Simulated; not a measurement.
The calculation used an electronic-structure code, DFT PBE, scalar-relativistic, plane waves, PAW. Several structures of Na₃LaO₃ were relaxed, and the powder pattern of one of them was computed from 10° to 70° in 2θ (λ = 1.5406 Å; lines under 1 % are left out).

Cu Kα1 powder pattern (kinematic, no thermal factors).
2θ (°) (relative intensity): 15.67 (78), 19.71 (81), 21.63 (97), 27.18 (26), 29.87 (39), 31.21 (29), 31.52 (100), 31.63 (37), 36.60 (47), 40.03 (14), 40.93 (34), 42.18 (14), 42.91 (31), 44.07 (10), 44.08 (11), 45.03 (42), 45.82 (18), 48.27 (3), 48.85 (16), 49.14 (20), 51.49 (18), 52.63 (16), 56.06 (25), 56.27 (15), 56.84 (5), 58.59 (9), 59.37 (34), 60.29 (8), 60.32 (3), 61.06 (5), 61.70 (8), 61.79 (5), 62.06 (3), 62.74 (15), 63.86 (5), 65.09 (2), 65.81 (16), 66.07 (2), 66.39 (2), 68.51 (3), 68.69 (11), 69.72 (4)

Question: Which structure gives it?
A.

```
Na La O
1.0
    -2.32209    2.32209    5.80834
     2.32209   -2.32209    5.80834
     2.32209    2.32209   -5.80834
Na La O
3 1 3
Direct
  0.14472 0.64472 0.50000
  0.64472 0.14472 0.50000
  0.97390 0.97390 0.00000
  0.38917 0.38917 0.00000
  0.44603 0.94603 0.50000
  0.94603 0.44603 0.50000
  0.18947 0.18947 0.00000
```

B.

```
Na La O
1.0
     4.89718    0.00000    0.00000
     0.00000    4.89718    0.00000
     0.00000    0.00000    4.89718
Na La O
3 1 3
Direct
  0.00000 0.50000 0.00000
  0.00000 0.00000 0.50000
  0.50000 0.00000 0.00000
  0.50000 0.50000 0.50000
  0.50000 0.00000 0.50000
  0.50000 0.50000 0.00000
  0.00000 0.50000 0.50000
```

C.

```
Na La O
1.0
    -2.20306    2.45310    5.65223
     2.20306   -2.45310    5.65223
     2.20306    2.45310   -5.65223
Na La O
3 1 3
Direct
  0.31989 0.81989 0.50000
  0.87617 0.37617 0.50000
  0.03012 0.03012 0.00000
  0.60975 0.60975 0.00000
  0.09266 0.59266 0.50000
  0.52682 0.02682 0.50000
  0.81116 0.81116 0.00000
```

D.

```
Na La O
1.0
     4.17562    0.00000    0.00000
    -0.62993    5.60203    0.00000
    -1.73073   -2.55960    5.61916
Na La O
3 1 3
Direct
  0.89457 0.47616 0.16694
  0.19291 0.24180 0.82994
  0.66863 0.01999 0.22978
  0.57570 0.64356 0.60616
  0.02523 0.42246 0.54745
  0.45227 0.64368 0.24367
  0.68488 0.05815 0.87605
```

Answer: C. Its strongest line, at 2θ = 31.52°, has d = λ/(2 sin θ) = 2.836 Å and is the (1 1 2) reflection of the conventional Imm2 cell with a = 4.406 Å, b = 4.906 Å, c = 11.304 Å. The others have their strongest lines at 20.6° (A); 18.1° (B); 18.0° (D).

The cells needn't be stable.
